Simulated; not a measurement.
## Sn, simple cubic: geometry optimisation

Level of theory: DFT, PBE, plane waves (420 eV) with PAW, scalar-relativistic.

k-point mesh 10×10×10, Fermi-Dirac smearing 0.1 eV, no spin polarisation. Cell and atoms relax.

Starting structure:

```
Sn
1.0
     3.11679    0.00000    0.00000
     0.00000    3.11679    0.00000
     0.00000    0.00000    3.11679
Sn
1
Direct
  0.00000 0.00000 0.00000
```

Task: The pressure at the start is -1.4 GPa. By how much does the volume change?

Result: From 30.28 to 29.32 Å³ per atom, -3.1 %. The final cell has a = 3.084 Å.

Task: How much energy does the relaxation gain?

Result: 4.4 meV per atom.

The PBE relaxation behind this took 7.1 s (wall time) on one thread (processor not recorded). The program was a development build.
